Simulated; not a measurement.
Computed with an electronic-structure code, DFT PBE, scalar-relativistic, plane waves, PAW. Plane waves to 420 eV, an 8×8×8 mesh through Γ for the 12-atom cell and 0.10 eV Gaussian smearing; no spin polarisation.

The zero of energy is the elements' standard structures at the same level (O₂ as a molecule); no fitted shifts are applied. The references include crystalline Hg.

Q: Find a candidate orthorhombic metal with formula Cd5HgO6, with a formation energy near −0.86 eV/atom and about 14 Å³ per atom, in a cell of 12 atoms. Its symmetry should be Cmmm (No. 65).

A: Cd5HgO6, space group Cmmm (No. 65). Cd on a site of symmetry m2m is surrounded by 6 O at 2.39–2.44 Å; Cd on a site of symmetry mmm has 6 O at 2.39 Å; around Hg lie 6 O at 2.39–2.49 Å; O on a site of symmetry m2m has 5 Cd at 2.35–2.39 Å and 1 Hg at 2.49 Å; 4 more sites not described.

```cif
data_structure
_symmetry_space_group_name_H-M 'Cmmm'
_symmetry_Int_Tables_number 65
_cell_length_a 4.7795
_cell_length_b 14.4965
_cell_length_c 4.7757
_cell_angle_alpha 90.000
_cell_angle_beta 90.000
_cell_angle_gamma 90.000
_cell_volume 330.89
loop_
_atom_site_label
_atom_site_type_symbol
_atom_site_symmetry_multiplicity
_atom_site_Wyckoff_symbol
_atom_site_fract_x
_atom_site_fract_y
_atom_site_fract_z
_atom_site_occupancy
Cd1 Cd 4 i 0.00000 0.16803 0.00000 1
Cd2 Cd 2 b 0.50000 0.00000 0.00000 1
Cd3 Cd 4 j 0.50000 0.16626 0.50000 1
Hg1 Hg 2 d 0.00000 0.00000 0.50000 1
O1 O 4 j 0.50000 0.32831 0.50000 1
O2 O 2 c 0.50000 0.00000 0.50000 1
O3 O 4 i 0.00000 0.33527 0.00000 1
O4 O 2 a 0.00000 0.00000 0.00000 1
```

The volume per atom is 13.79 Å³, the density is 8.62 g/cm³ and the energy over the elements is −0.86 eV/atom. The gap on the 8×8×8 mesh of the 12-atom cell is 0 eV (a metal).

The structure comes from a generated guess, relaxed at this level; another structure or a mixture of phases may lie lower. The answer needn't be unique; the calculation gave this one.

Spin–orbit coupling, which can matter for Hg, is left out. A later test with randomly moved atoms came back to the same energy, though modes that don't fit the test's cell weren't probed.

Wall time of the runs with 12 atoms in the input, where recorded: PBE single point, 4.2 s; PBE cell relaxation, 52 s. They ran on 4 threads of Intel Xeon Platinum 8488C (Sapphire Rapids). Launch command: `dft run input.yaml --threads 4 --pin off --max-ram 8192MiB --backend cpu --events-out ev --progress --plain --runs-dir out`. The times give a sense of scale, and aren't a controlled comparison. The hosts were shared, and the program was a development build.
